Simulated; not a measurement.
All numbers below come from DFT PBE, scalar-relativistic, plane waves, PAW. All cells share a 420 eV cutoff and Γ-centred k meshes spaced at most about 0.3 Å⁻¹ (2π included). No spin polarisation.

All energies are static (0 K, no zero-point motion).

Two relaxed structures of Mg₂CdSe₃:

A.

```cif
data_structure
_symmetry_space_group_name_H-M 'P-3m1'
_symmetry_Int_Tables_number 164
_cell_length_a 3.9535
_cell_length_b 3.9535
_cell_length_c 9.6858
_cell_angle_alpha 90.000
_cell_angle_beta 90.000
_cell_angle_gamma 120.000
_cell_volume 131.11
loop_
_atom_site_label
_atom_site_type_symbol
_atom_site_symmetry_multiplicity
_atom_site_Wyckoff_symbol
_atom_site_fract_x
_atom_site_fract_y
_atom_site_fract_z
_atom_site_occupancy
Mg1 Mg 2 d 0.66667 0.33333 0.16281 1
Cd1 Cd 1 b 0.00000 0.00000 0.50000 1
Se1 Se 2 d 0.66667 0.33333 0.67581 1
Se2 Se 1 a 0.00000 0.00000 0.00000 1
```

B.

```cif
data_structure
_symmetry_space_group_name_H-M 'P6_3mc'
_symmetry_Int_Tables_number 186
_cell_length_a 4.3008
_cell_length_b 4.3008
_cell_length_c 20.8766
_cell_angle_alpha 90.000
_cell_angle_beta 90.000
_cell_angle_gamma 120.000
_cell_volume 334.43
loop_
_atom_site_label
_atom_site_type_symbol
_atom_site_symmetry_multiplicity
_atom_site_Wyckoff_symbol
_atom_site_fract_x
_atom_site_fract_y
_atom_site_fract_z
_atom_site_occupancy
Mg1 Mg 2 b 0.66667 0.33333 0.16740 1
Mg2 Mg 2 b 0.66667 0.33333 0.83026 1
Cd1 Cd 2 b 0.66667 0.33333 0.50091 1
Se1 Se 2 b 0.66667 0.33333 0.29195 1
Se2 Se 2 b 0.66667 0.33333 0.62939 1
Se3 Se 2 b 0.66667 0.33333 0.95509 1
```

Task: Which is lower in energy, and by how much?

Result: B is lower, by 71 meV/atom. A has Mg and Cd ordered on rock salt sites, space group P-3m1 (No. 164), 21.9 Å³/atom and a gap of 0.88 eV on its mesh; B has Mg and Cd ordered on wurtzite sites, space group P6_3mc (No. 186), 27.9 Å³/atom and a gap of 1.55 eV. Counting Se atoms around Cd and Mg (those within 1.25 times the shortest such distance or 1.15 times the sum of covalent radii, 1.27 where that leaves under three), A has Mg 6, Cd 6 and B has Mg 4, Cd 4. The lower one is the more open, so pressure narrows the difference. In A, around Mg lie 6 Se at 2.77 Å; Cd is surrounded by 6 Se at 2.85 Å; Se on a site of symmetry 3m is surrounded by 3 Mg at 2.77 Å and 3 Cd at 2.85 Å; 1 more site not described. In B, Mg on its first site has 4 Se at 2.60–2.61 Å; Cd has 4 Se at 2.66–2.68 Å; Se on its first site is surrounded by 4 Mg at 2.60–2.61 Å; 3 more sites not described. Both come from invented guesses. Shaken at random and relaxed again, A came back. Shaken at random and relaxed again, B came back.

Kohn–Sham gaps at this level usually fall short of measured ones.
